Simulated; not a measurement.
## ZrS2, single run

Launch command:

```bash
dft run input.yaml --threads 1 --pin off --max-ram 2560MiB --backend cpu --events-out ev --progress --plain --runs-dir out
```

input.yaml:

```yaml
crystal:
  lattice:
    - [4.750632, 0.0, 0.0]
    - [-2.375316, 4.114171, 0.0]
    - [0.0, 0.0, 3.105491]
  atoms:
    - { symbol: S, position: [0.3333, 0.6667, 0.45] }
    - { symbol: S, position: [0.6667, 0.3333, 0.55] }
    - { symbol: Zr, position: [0.0, 0.0, 0.0] }
  symmetry: { tolerance: 0.0003 }
kpoints:
  mp_grid: { grid: [5, 5, 6], shift: [0, 0, 0] }
magnetization:
  spin_polarized: false
scf:
  occupations: { method: fermi_dirac }
  n_extra_bands: 8
hamiltonian:
  pseudopotentials: { kind: paw }
  xc: r2scan
basis:
  ecutwfc: "500 eV"
output:
  forces: true
  stress: true
  eigenvalues: true
```

Origin of the cell: a known structure type with other elements, at an estimated volume, so it need not be a known compound.

The smearing width isn't typed, so it takes its default of 0.1 eV.

Output (shortened):

```
SCF iter   1: F=—  HF=-6007.606556 eV  Δρ=1.12e-2  dr2=1.70e-1  dr2_τ=1.85e-2
SCF iter   2: F=—  HF=-6007.626298 eV  Δρ=5.35e-3  dr2=1.72e-2  dr2_τ=3.16e-3  defer=15
SCF iter   3: F=—  HF=-6007.629527 eV  Δρ=2.10e-3  dr2=5.55e-3  dr2_τ=2.09e-4  defer=15
SCF iter   4: F=—  HF=-6007.629339 eV  Δρ=6.07e-4  dr2=3.87e-4  dr2_τ=2.28e-5  defer=15
SCF iter   5: F=—  HF=-6007.629337 eV  Δρ=1.13e-4  dr2=5.77e-6  dr2_τ=4.63e-7  defer=15
SCF iter   6: F=—  HF=-6007.629337 eV  Δρ=2.80e-5  dr2=1.93e-7  dr2_τ=3.75e-8  defer=15
SCF iter   7: F=-6007.629337 eV  HF=-6007.629337 eV  Δρ=4.77e-6  dr2=6.98e-9  dr2_τ=8.83e-10
SCF 1 converged in 7 iterations: F = -6007.629337 eV  dr2 = 6.98e-9
SCF converged after 7 iterations
Free energy (F): -6007.629337 eV
Harris-Foulkes:  -6007.629337 eV  (|F-HF|=7.52e-9)
Internal energy: -6007.577551 eV  (E = F + TS)
E sigma→0 (E₀):  -6007.603444 eV
Entropy (-TS):   -0.051786 eV (-17.262 meV/atom)
Fermi energy:    9.913791 eV
--- Per-component energies (eV) ---
  E_band       = -128.223407
  E_kinetic    = 535.283764
  E_local      = -861.147295  (includes V_loc(G=0)·N_el)
  E_nonlocal   = 136.703196
  E_hartree    = 262.404477
  E_xc         = -335.457145
  E_vxc        = -394.756048  (∫ρ·V_xc dr)
  E_paw        = -4189.127169  (= ΣΔE_a)
  E_vpaw       = -90.202383  (= ΣTr[D̂ρ^β])
  E_aug_tail   = 0.000011  (compensation charges beyond the density's cutoff)
  E_vtau       = 21.086460  (kinetic-family band-sum trace: ∫τ·v_τ [+ j·A + Jᵃ·Aᵃ] dr)
  E_ewald      = -1555.853115
  E_core_change = -0.384275  (= ΣΔE_core)
  E_smearing   = -0.051786  (= −TS)
  Σ components = -6007.629337   (vs F -6007.629337, Δ=0.00e0)
--- Forces (eV/Å), atoms counted from 1 ---
  atom   1  S      0.000000    -0.000000    -0.070409
  atom   2  S      0.000000     0.000000     0.070409
  atom   3  Zr    -0.000000    -0.000000     0.000000
  max |Σ_I F_I| component: 0.0 eV/Å
--- Stress (GPa, compression-positive) ---
      -15.638232      -0.000000      -0.000000
       -0.000000     -15.638232       0.000000
       -0.000000       0.000000      -5.943070
  P = ⅓ Tr σ = -12.4065 GPa (-124.065 kbar)
```

Caveats: no moments, though an odd count or open d shells may carry them; the k mesh is coarse if the cell is a metal.

It ran for 2.2 s on 1 thread of Intel(R) Xeon(R) 6975P-C (Granite Rapids) (shared host), peak memory 0.53 GiB, from the program's own first density.
